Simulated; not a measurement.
ScSb₂P₃: competing structures

Method: DFT PBE, scalar-relativistic, plane waves, PAW. Settings: cutoff 420 eV, Γ-centred meshes spaced at most about 0.3 Å⁻¹, and about 0.25 Å⁻¹ or finer for metals (2π included), Gaussian smearing. No spin polarisation.

Formation energies are uncorrected and refer to the elements' standard structures at the same level. The references include black phosphorus.

These are static total energies at zero pressure. Larger cells and other orderings weren't all tried, so the list isn't exhaustive. These runs have no spin–orbit coupling, which can matter for Sb. The reference form of P is held partly by dispersion forces, which this level lacks.

Invented guesses were relaxed alike, and ends that match in structure were merged. ΔE counts from the first row. Coordination counts P atoms around Sb and Sc (those within 1.25 times the shortest such distance or 1.15 times the sum of covalent radii; a plus sign parts nearer from farther groups; the shortest distance is added where it is long for a bond). The ends were matched against large subsets of the Crystallography Open Database and the Materials Project, so a missing match doesn't prove that a structure is unreported.

```csv
#,reached from,type and space group,atoms,Å³/atom,coordination,ΔE (meV/atom),gap on mesh (eV),in databases
1,random cell,P4/mmm (No. 123),6,22.5,"Sc 4, Sb 1+4",0,0.00,no match
2,random cell,P6/mmm (No. 191),6,20.9,"Sc 2+6, Sb 2+3",23,0.00,no match
3,Li3DySb2 type (P-3m1),P-3m1 (No. 164),6,22.2,"Sc 6+8 from 5.0 Å, Sb 1",137,0.00,no match
4,NaSn2Pd3 type (P6mm),P6mm (No. 183),6,21.6,"Sc 6, Sb 6 from 3.1 Å",152,0.00,no match
5,CeGa2Ni3 type (Cmmm),Cmmm (No. 65),6,22.3,"Sc 2, Sb 6",188,0.00,no match
6,LaAl3Pd2 type (P6/mmm),P6/mmm (No. 191),6,21.7,"Sc 12 from 3.8 Å, Sb 6 from 3.1 Å",420,0.00,no match
7,random cell,I4/mmm (No. 139),6,27.4,"Sc 12 from 3.8 Å, Sb 2+2",717,0.00,no match
```

The lowest: Space group P4/mmm (No. 123), tetragonal, a = 3.506 Å, c = 10.971 Å. Sc is surrounded by 4 P at 2.48 Å; around Sb lie 1 P at 2.74 Å and 4 P at 3.26 Å; around P on a site of symmetry mmm lie 4 P at 2.48 Å; P on a site of symmetry 4/mmm has 4 Sc at 2.48 Å and 2 Sb at 2.74 Å. Its energy over the elements is −0.07 eV/atom. It lies below the elements, which doesn't yet make it stable against other compounds or structures. An observed structure of this formula, if there is one, may be missing.

```xyz
6
Lattice="3.5064 0.0000 0.0000 0.0000 3.5064 0.0000 0.0000 0.0000 10.9708" Properties=species:S:1:pos:R:3 pbc="T T T"
Sc    0.0000    0.0000    0.0000
Sb    1.7532    1.7532    2.7354
Sb    1.7532    1.7532    8.2354
P     0.0000    1.7532    5.4854
P     1.7532    0.0000    5.4854
P     1.7532    1.7532    0.0000
```

The second: Space group P6/mmm (No. 191), hexagonal, a = 5.155 Å, c = 5.453 Å. Around Sc lie 2 P at 2.73 Å and 6 P at 2.98 Å; Sb has 2 P at 2.73 Å, 3 P at 2.98 Å and 3 Sb at 2.98 Å; around P on a site of symmetry -6m2 lie 2 Sb at 2.73 Å, 3 Sc at 2.98 Å and 3 P at 2.98 Å; P on a site of symmetry 6/mmm has 2 Sc at 2.73 Å and 6 Sb at 2.98 Å. Counting P atoms around Sb and Sc, the first has Sc 4, Sb 1+4 and the second has Sc 2+6, Sb 2+3. The second holds Sb–Sb nets (shortest 2.98 Å); in the first the shortest Sb–Sb distance is 3.51 Å. Cells relaxed within their symmetry can be saddle points.

```
Sc Sb P
1.0
     5.15517    0.00000    0.00000
    -2.57759    4.46451    0.00000
     0.00000    0.00000    5.45342
Sc Sb P
1 2 3
Direct
  0.00000 0.00000 0.50000
  0.33333 0.66667 0.00000
  0.66667 0.33333 0.00000
  0.33333 0.66667 0.50000
  0.66667 0.33333 0.50000
  0.00000 0.00000 0.00000
```

Some candidate types were left out of the draw beforehand, so a known form may be missing.
